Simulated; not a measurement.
input.yaml

```yaml
crystal:
  lattice:
    - [2.4966413671, 0.0, 0.0]
    - [0.0, 2.4966413671, 0.0]
    - [0.0, 0.0, 2.4966413671]
  atoms:
    - { symbol: Ru, position: [0.0, 0.0, 0.0] }
hamiltonian:
  xc: lda
  pseudopotentials:
    kind: paw
    paw:
      Ru: "pseudopotentials/Ru.paw"
basis:
  ecutwfc: 420
  fft_grid_basis: typed
kpoints:
  mp_grid: { grid: [14, 14, 14], shift: [0, 0, 0] }
magnetization:
  spin_polarized: false
scf:
  occupations: { method: fermi_dirac, width: 0.1 }
  lower_state_search: "off"
output:
  stress: true
```

Output

```
Warning: the record states the generating functional pbe (its physics header spells it `PBE`), which answers neither for hamiltonian.xc's functional nor for the lda family's — results may be inconsistent (PPs are generated against a specific XC)
Engine: dft, aarch64-unknown-linux-gnu
Pseudopotentials: kind: paw
Pseudopotential: Ru, paw, valence charge 16, recommended cutoff 420 eV (normal) 
Functional definition: SPW92
  exchange = slater_x
  correlation = pw_c
Crystal: 1 atoms, lattice volume = 15.562 Å³
Basis set: ecut = 420 eV, 305 PW (Γ)
Bands: 12, of which v1, the nominal top of the filled ones, is band 8 counted from 1 (7 counted from 0)
Symmetry: 48 space group operations
Space group: Pm-3m (ITA 221), of the structure as read, at distance tolerance 2.5e-5 Å
k-points: 120 of 2744
Non-local potential: Ru, projectors of the file, l = 0: 3, l = 1: 2, l = 2: 2, l = 3: 1
PAW form: soft (Blöchl's): semilocal exchange-correlation on the pseudo side does not see the compensation charge
PAW frozen core: Ru, regenerated for the run's functional, and the local potential with it (the file was generated under x = pbe(κ = 0.804, μ = 0.2195149727645171), c = pbe(β = 0.06672455060314922))
PAW one-centre angular grid: Ru, 590 points (default); XC on 64 Gauss nodes
Initial density: superposition of atomic densities (neutral atoms: chi_scale 0, normalization atom), corrected by the library's trained network
Initial wavefunctions: pseudopotential atomic-orbital guess
Functional: x = slater, c = lda
SCF iter   1: F=—  HF=-5757.073420 eV  |F-HF|=—  |Δ(HF+E_count)|=         —  Δρ=1.11e-2  dr2=9.19e-3  ethr=1.77e-3  ⟨swp⟩=5.0  Hψ=8128  notcnv=0
SCF iter   2: F=—  HF=-5757.070650 eV  |F-HF|=—  |Δ(HF+E_count)|=   2.77e-3  Δρ=4.91e-3  dr2=1.30e-3  ethr=5.74e-5  ⟨swp⟩=1.7  Hψ=2897  notcnv=0
SCF iter   3: F=—  HF=-5757.070400 eV  |F-HF|=—  |Δ(HF+E_count)|=   2.50e-4  Δρ=6.93e-4  dr2=2.16e-5  ethr=8.14e-6  ⟨swp⟩=2.4  Hψ=2063  notcnv=0
SCF iter   4: F=—  HF=-5757.070419 eV  |F-HF|=—  |Δ(HF+E_count)|=   1.89e-5  Δρ=1.33e-4  dr2=2.19e-6  ethr=1.35e-7  ⟨swp⟩=2.0  Hψ=2397  notcnv=0
iter 5 did not close the SCF: its close was put off for the readings that it lacked (scf_convergence_deferred on its scf_iter line)
SCF iter   5: F=-5757.070419 eV  HF=-5757.070419 eV  |F-HF|=3.27e-10  |Δ(HF+E_count)|=   2.73e-7  Δρ=5.42e-6  dr2=1.24e-9  ethr=1.37e-8  ⟨swp⟩=2.9  Hψ=2416  notcnv=0
SCF iter   6: F=-5757.070419 eV  HF=-5757.070419 eV  |F-HF|=5.46e-12  |Δ(HF+E_count)|=  6.05e-10  Δρ=6.21e-7  dr2=2.73e-11  ethr=7.74e-12  ⟨swp⟩=1.6  Hψ=4217  notcnv=0
SCF 1 converged in 6 iterations: F = -5757.070419 eV  dr2 = 2.73e-11
SCF converged after 6 iterations
Free energy (F): -5757.070419 eV
Harris-Foulkes:  -5757.070419 eV  (|F-HF|=5.46e-12)
Internal energy: -5757.018842 eV  (E = F + TS)
E sigma→0 (E₀):  -5757.044631 eV
Entropy (-TS):   -0.051576 eV (-51.576 meV/atom)
Fermi energy:    19.774203 eV
--- Per-component energies (eV) ---
  E_band       = -109.186768
  E_kinetic    = 515.471752
  E_local      = -1485.197014  (includes V_loc(G=0)·N_el)
  E_nonlocal   = 350.883230
  E_hartree    = 486.842926
  E_xc         = -188.551295
  E_vxc        = -237.616891  (∫ρ·V_xc dr)
  E_paw        = -3342.394671  (= ΣΔE_a)
  E_vpaw       = -226.413596  (= ΣTr[D̂ρ^β])
  E_aug_tail   = -0.000215  (compensation charges beyond the density's cutoff)
  E_ewald      = -2094.645242
  E_core_change = 0.571685  (= ΣΔE_core)
  E_smearing   = -0.051576  (= −TS)
  E_closure    = -0.000000  (closes the sum)
  Σ components = -5757.070419   (vs F -5757.070419, Δ=0.00e0)
--- Stress (GPa, compression-positive) ---
       -9.182678      -0.000000       0.000000
        0.000000      -9.182678       0.000000
        0.000000       0.000000      -9.182678
  P = ⅓ Tr σ = -9.1827 GPa (-91.827 kbar)
```

Launched by

```sh
dft run input.yaml --threads 2 --pin off --max-ram 5120MiB --backend cpu --events-out ev --progress --plain --runs-dir out
```

On 2 threads of Arm Neoverse V2 (shared host) this took about 0.75 s of wall time and 1.2 s of CPU time.
